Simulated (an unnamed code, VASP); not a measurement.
InP: VASP beside the unnamed code

```xyz
2
Lattice="0.0480 2.9563 2.9563 2.9563 0.0480 2.9563 2.9563 2.9563 0.0480" Properties=species:S:1:pos:R:3 pbc="T T T"
In    0.0082    0.0082    0.0082
P     1.4819    1.4819    1.4819
```

Change from the starting cell: epitaxial_111 strain -1.5%.

Alike in both runs: task single point; functional r2SCAN; k mesh 8 × 8 × 8; no spin polarisation.

|  | VASP | unnamed code |
| --- | --- | --- |
| version | VASP 6.6.1 | unnamed code |
| potentials or method | VASP PAW PBE potentials, release 64 (In_d, P) | plane waves, PAW |
| plane-wave cutoff (eV) | 520 | 500 |
| occupations | gaussian, width 0.01 eV | fixed |
| valence electrons in the cell | 18 | 18 |

The unnamed code gave:

- gap on the k mesh at the Fermi level (eV): 1.08
- pressure (GPa): 1.5
- largest component of the traceless stress (GPa): 0.77

**Question.** Estimate VASP's values.

**Answer.** gap on the k mesh at the Fermi level (eV): 1.08; pressure (GPa): 1.4; largest component of the traceless stress (GPa): 0.78.

Caveats: the PAW data sets were made with another functional, which shifts forces and pressure a little (VASP); spin-orbit coupling is left out, which moves the levels of the heavy elements.

Time and hardware:

|  | VASP | unnamed code |
| --- | --- | --- |
| wall time | not given | 7.3 s |
| run on | 1 core | 4 threads |
| processor | Intel Xeon 6975P-C (Granite Rapids) | Arm Neoverse N1 |
| launch command | `mpirun -np 1 vasp_std > vasp.out` | `dft run input.yaml --threads 4 --pin off --max-ram 3686MiB --backend cpu --events-out ev --progress --plain --runs-dir out` |

Each run was timed once on a host shared with other jobs, which can slow it. A run may also have computed things that aren't shown. The unnamed code was a development build. These times show the scale of the cost.
